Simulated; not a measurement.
Relaxing Rb₂S in the fluorite type

First guess:

```yaml
crystal:
  lattice:
    - [0.00000, 3.68542, 3.68542]
    - [3.68542, 0.00000, 3.68542]
    - [3.68542, 3.68542, 0.00000]
  atoms:
    - { symbol: S, position: [0.00000, 0.00000, 0.00000] }
    - { symbol: Rb, position: [0.25000, 0.25000, 0.25000] }
    - { symbol: Rb, position: [0.75000, 0.75000, 0.75000] }
```

These are results of DFT, PBE, PAW with the program's default frozen-core files, scalar-relativistic, not measurements.

Cell and atoms relax within the symmetry of the start on a 10×10×10 k mesh with 0.05 eV Fermi–Dirac smearing.

The start is built from a prototype, known or not as a phase of this compound; the cutoff is 420 eV.

Q: What is the pressure of the first guess?

A: 4.28 GPa.

Q: What does it relax to?

A: a = 7.828 Å, b = 7.828 Å, c = 7.828 Å, α = 90.00°, β = 90.00°, γ = 90.00° (conventional cell), 39.97 Å³ per atom:
Space group Fm-3m (No. 225). a = 7.828 Å, b = 7.828 Å, c = 7.828 Å, α = 90.00°, β = 90.00°, γ = 90.00°
```json
{"atom": "S", "site": "4a", "symmetry": "m-3m", "x": "0.0000", "y": "0.0000", "z": "0.0000"}
{"atom": "Rb", "site": "8c", "symmetry": "-43m", "x": "0.2500", "y": "0.7500", "z": "0.7500"}
```

Q: How much energy does the relaxation release?

A: 76 meV/atom.

Run time: the run behind this (3 atoms in its input) took 26 s of wall time on one thread (processor not recorded). The command was `dft run input.yaml --threads 1 --pin off --max-ram 3072MiB --backend cpu --events-out ev --progress --plain --runs-dir out`. The program was a development build.
